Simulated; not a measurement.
Theory: DFT PBE, scalar-relativistic, plane waves, PAW. All cells share a 420 eV cutoff and Γ-centred k meshes spaced about 0.3 Å⁻¹ or finer (0.25 for metals, 2π included). No spin polarisation.

Temperature and zero-point effects are left out.

Two relaxed structures of Sc2GeTe4:

A.

```cif
data_structure
_symmetry_space_group_name_H-M 'R-3m:H'
_symmetry_Int_Tables_number 166
_cell_length_a 4.1813
_cell_length_b 4.1813
_cell_length_c 42.4509
_cell_angle_alpha 90.000
_cell_angle_beta 90.000
_cell_angle_gamma 120.000
_cell_volume 642.74
loop_
_atom_site_label
_atom_site_type_symbol
_atom_site_symmetry_multiplicity
_atom_site_Wyckoff_symbol
_atom_site_fract_x
_atom_site_fract_y
_atom_site_fract_z
_atom_site_occupancy
Sc1 Sc 6 c 0.66667 0.33333 0.91321 1
Ge1 Ge 3 a 0.00000 0.00000 0.00000 1
Te1 Te 6 c 0.00000 0.00000 0.87760 1
Te2 Te 6 c 0.00000 0.00000 0.70816 1
```

B.

```cif
data_structure
_symmetry_space_group_name_H-M 'P2/m'
_symmetry_Int_Tables_number 10
_cell_length_a 7.1399
_cell_length_b 4.1512
_cell_length_c 7.4004
_cell_angle_alpha 90.000
_cell_angle_beta 107.785
_cell_angle_gamma 90.000
_cell_volume 208.86
loop_
_atom_site_label
_atom_site_type_symbol
_atom_site_symmetry_multiplicity
_atom_site_Wyckoff_symbol
_atom_site_fract_x
_atom_site_fract_y
_atom_site_fract_z
_atom_site_occupancy
Sc1 Sc 1 a 0.00000 0.00000 0.00000 1
Sc2 Sc 1 e 0.50000 0.50000 0.00000 1
Ge1 Ge 1 g 0.50000 0.00000 0.50000 1
Te1 Te 2 n 0.75553 0.50000 0.75051 1
Te2 Te 2 m 0.25343 0.00000 0.76010 1
```

Question: Which is lower in energy, and by how much?

Answer: B is lower, by 10 meV/atom. A has space group R-3m (No. 166), 30.6 Å³/atom and a gap of 0.90 eV on its mesh; B has space group P2/m (No. 10), 29.8 Å³/atom and a gap of 0.42 eV. Counting Ge or Te atoms around Sc (for each partner element, those within 1.25 times its shortest distance or 1.15 times the sum of covalent radii, where it is the nearest in units of that sum or under 1.3), A and B both have Sc 6. Both come from trial cells of a structure search, whose lowest cell (C2/m, 30.3 Å³/atom) lies 15 meV/atom below the lower of the two.

Weakly bound directions are ill-defined at this level, which has no dispersion term (R-3m), and this can change margins and order among such cells. These runs have no spin–orbit coupling, which can matter for Te. Kohn–Sham gaps at this level usually fall short of measured ones. The missing spin–orbit coupling can work the other way here. With atoms moved at random, B came back. A had no clear such test and can be a saddle point. Some structure types and database cells were kept out of the candidates from the start, so a known form may be missing.

Cost: 3 of the runs behind this (PBE cell relaxation; inputs of 7 atoms) took 2.6 to 10 min of wall time each, on one thread of Arm Neoverse V1. Launch command: `dft run input.yaml --threads 1 --pin off --max-ram 2560MiB --backend cpu --events-out ev --progress --plain --runs-dir out`. The hosts were shared with other jobs. The program was a development build.
